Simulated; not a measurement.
# LiCl: phonon entropy and phonon heat capacity against temperature

All results are calculated. Harmonic vibrational free energy, entropy and heat capacity at constant volume, per atom, from the force constants of a q mesh, imaginary modes left out; plane waves with PAW datasets, Gamma-centred k mesh.

Structure of every row (space group P6_3/mmc, No. 194):
```
cell vectors (Å)
   3.6213     0.0000     0.0000
  -1.8106     3.1361     0.0000
   0.0000     0.0000    12.0207
atoms (fractions of the cell vectors)
Li  0.33333  0.66667  0.87672
Li  0.66667  0.33333  0.12328
Li  0.66667  0.33333  0.37672
Li  0.33333  0.66667  0.62328
Cl  0.66667  0.33333  0.75000
Cl  0.00000  0.00000  0.00000
Cl  0.33333  0.66667  0.25000
Cl  0.00000  0.00000  0.50000
```

Settings of every row: functional PBE; dispersion none; spin none; wave cutoff 420 eV; k mesh 6x6x2; occupations fixed; smearing width 0 eV; pressure 0 GPa; phonon method linear response; q mesh 2x2x1.

Limits: coarse q mesh; phonon interpolation lacks quadrupole term; the cell comes from a prototype or a list of computed structures and needn't be the stable phase.

| row | temperature (K) | phonon entropy (kB/atom) | phonon heat capacity (kB/atom) | phonon free energy (meV/atom) |
| --- | --- | --- | --- | --- |
| 1 | 200 | 2.622 | 2.564 | 14.9 |
| 2 | 300 | 3.712 | 2.789 | -12.7 |
| 3 | 400 | 4.528 | 2.877 | -48.3 |
| 4 | 500 | 5.175 | 2.92 | -90.2 |
| 5 | 600 | ? | ? | ? |
| 6 | 700 | 6.165 | 2.959 | -188.4 |
| 7 | 800 | 6.561 | 2.968 | -243.3 |
| 8 | 900 | 6.911 | 2.975 | -301.4 |
| 9 | 1000 | 7.224 | 2.98 | -362.3 |

Question: what phonon entropy and phonon heat capacity should row 5 give?

Worked fit of phonon entropy. Entropy rises as the heat capacity times the change of ln T, so take t = ln(T / 300 K). The shown rows have t = -0.4055, 0, 0.2877, 0.5108, 0.8473, 0.9808, 1.0986, 1.204. Least squares give phonon entropy = 3.7229 + 2.77616 × t + 0.11477 × t² kB/atom; a straight line predicts inner rows, each left out in turn, worse (root mean square 0.028 against 0.0084 kB/atom). The rows lie off it by 0.006, -0.011, -0.003, 0.004, 0.007, 0.005, 0.000, -0.008 (root mean square 0.0063 kB/atom), a smooth pattern that one more power would take up: the form is only approximate. The slope at t = 0, 2.78 kB/atom, estimates the heat capacity at 300 K. The withheld row has t = 0.6931, so the fit gives 3.7229 + 2.77616 × (0.6931) + 0.11477 × (0.6931)² = 5.702 kB/atom.

The calculation gave 5.71 kB/atom. The fit lies 0.008 kB/atom (0.17 % of the column's range) below it; its largest miss of a shown row is 0.011 kB/atom.

Worked fit of phonon heat capacity. At high temperature a harmonic heat capacity falls short of its limit by a term in 1/T², so take t = (100 K / T)². The shown rows have t = 0.25, 0.11111, 0.0625, 0.04, 0.02041, 0.01562, 0.01235, 0.01. Least squares give phonon heat capacity = 2.9997 − 2.0278 × t + 1.14 × t² kB/atom; a straight line predicts inner rows, each left out in turn, worse (root mean square 0.0067 against 0.00069 kB/atom). The rows lie off it by 0.000, 0.001, 0.000, 0.000, 0.000, 0.000, 0.000, 0.000. The constant, 2.9997 kB/atom, is to be held against the harmonic limit of 3 k_B an atom. The withheld row has t = 0.02778, so the fit gives 2.9997 − 2.0278 × (0.02778) + 1.14 × (0.02778)² = 2.944 kB/atom.

The calculation gave 2.944 kB/atom. The fit meets it to the printed digit.

The other values of row 5: phonon free energy -137.2 meV/atom.

Cost: the PBE phonon run behind this took 3.5 min of wall time on one thread of Intel Xeon Platinum 8259CL (Skylake/Cascade Lake), with a peak memory of 0.91 GiB. Launch command: `dft run input.yaml --threads 1 --pin off --max-ram 2048MiB --backend cpu --events-out ev --progress --plain --runs-dir out`. The host was shared, and the program was a development build.
